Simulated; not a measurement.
**Forms of ZnSi₃N: one energy to predict**

Computed with DFT PBE, scalar-relativistic, plane waves, PAW. Settings: cutoff 420 eV, Γ-centred meshes spaced at most about 0.3 Å⁻¹, and about 0.25 Å⁻¹ or finer for metals (2π included), Gaussian smearing. No spin polarisation.

All energies are static (0 K, no zero-point motion). Rows are sorted by volume; energies count from the lowest form computed. Coordination counts Si or Zn atoms around N (for each partner element, those within 1.25 times its shortest distance or 1.15 times the sum of covalent radii, where it is the nearest in units of that sum or under 1.3; the shortest distance is added where it is long for a bond). The table shows 6 of 7 forms computed.

```csv
row,form,source,atoms,coordination,V (Å³/atom),gap on mesh (eV),ΔE (meV/atom)
1,"antiperovskite type, Pm-3m",invented,5,N 6,13.6,0,507
2,R3m,invented,5,N 4,14.5,0,0
3,P-6m2,invented,5,N 2 from 2.5 Å,14.9,0,751
4,R32,invented,5,N 3,16.5,0,?
5,Cmmm,invented,5,N 2,17.1,0,442
6,P4mm,invented,5,N 4,17.5,0,304
```

The cell of row 4:

```
CELL_PARAMETERS angstrom
3.09761 1.78841 2.47505
-3.09761 1.78841 2.47505
0.00000 -3.57682 2.47505
ATOMIC_POSITIONS crystal
Zn 0.50000 0.50000 0.50000
Si 0.00000 0.71635 0.28365
Si 0.28365 0.00000 0.71635
Si 0.71635 0.28365 0.00000
N 0.00000 0.00000 0.00000
```

Question: Estimate the missing energy, and say where the row ranks.

Answer: 57 meV/atom, which puts it above row 2 and below row 6. Counting Si or Zn atoms around N, row 4 has N 3 and the lowest form (row 2) has N 4. Row 4 holds Si–Si chains (shortest 2.53 Å); in the lowest form (row 2) the shortest Si–Si distance is 2.72 Å, near bonding range too.

An observed structure of this formula, if there is one, may be missing.

Cells relaxed within their symmetry can be saddle points. Some candidate types were left out of the draw beforehand, so a known form may be missing.
